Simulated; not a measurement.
# Two-dimensional CCl (chair-type layer)

A guessed layer is relaxed in its plane on PAW files, symmetry kept. The start:

```
C Cl
1.0
     2.49280    0.00000    0.00000
    -1.24640    2.15883    0.00000
     0.00000    0.00000   22.00000
C Cl
2 2
Direct
  0.33333 0.66667 0.48964
  0.66667 0.33333 0.51036
  0.33333 0.66667 0.40873
  0.66667 0.33333 0.59127
```

Level of theory: DFT with PBEsol, scalar-relativistic, in the program; a Γ-centred 15×15×1 k mesh, Fermi–Dirac smearing of 0.05 eV, no spin polarisation. LAPW: all electrons, basis error target 1 meV/atom; PAW: frozen-core files, cutoff 420 eV.

The relaxation takes a 18×18×1 mesh and no images along the normal. Single points take 16 Å of vacuum and a dipole correction. Whether the layer is stable against distortions or other structures wasn't tested.

The PAW files were made under PBE.

Task: What geometry does it relax to?

Result: a = 2.871 Å, 3.991 Å between the outer atoms, shortest distance 1.731 Å. The cell:
```
CELL_PARAMETERS angstrom
2.87109 0.00000 0.00000
-1.43554 2.48644 0.00000
0.00000 0.00000 19.99060
ATOMIC_POSITIONS crystal
C 0.33333 0.66667 0.48749
C 0.66667 0.33333 0.51251
Cl 0.33333 0.66667 0.40019
Cl 0.66667 0.33333 0.59981
```

Task: What are its gap and its levels against the vacuum?

Result: LAPW: gap 1.38 eV, valence top 3.72 eV below the vacuum level. PAW: gap 1.38 eV, valence top 3.71 eV below the vacuum level.

Task: How does its energy compare with the elements (C graphite, Cl Cl2 gas)?

Result: It lies at +0.596 eV/atom by LAPW and +0.596 eV/atom by PAW. The functional lacks long-range dispersion, which matters for the layered or molecular reference states.

Task: Both vectors of the plane are scaled by 0.92, heights and fractions held. What does LAPW give?

Result: The energy rises by 224.7 meV/atom, the mean stress in the plane is 28.6 N/m (positive in compression), and the sheet is: no gap, work function 2.85 eV. Read as harmonic, ΔE/(A·ε²) = C11 + C12 ≈ 320 N/m with the atoms clamped, a rough figure, since a strain of this size isn't harmonic.

Task: Both vectors of the plane are scaled by 1.1, heights and fractions held. What does LAPW give?

Result: The energy rises by 193.8 meV/atom, the mean stress in the plane is -12.9 N/m (positive in compression), and the sheet is: gap 0.17 eV, valence top 4.91 eV below the vacuum level. Read as harmonic, ΔE/(A·ε²) = C11 + C12 ≈ 170 N/m with the atoms clamped, a rough figure, since a strain of this size isn't harmonic.

Run times: 7 timed runs behind this (inputs of 4 atoms) took 6 to 75 s of wall time each (median 40 s), on 2 threads of Arm Neoverse V1. Launch command: `dft run input.yaml --threads 2 --pin off --max-ram 5120MiB --backend cpu --events-out ev --progress --plain --runs-dir out`. The hosts were shared, so the times are rough. The program was a development build.
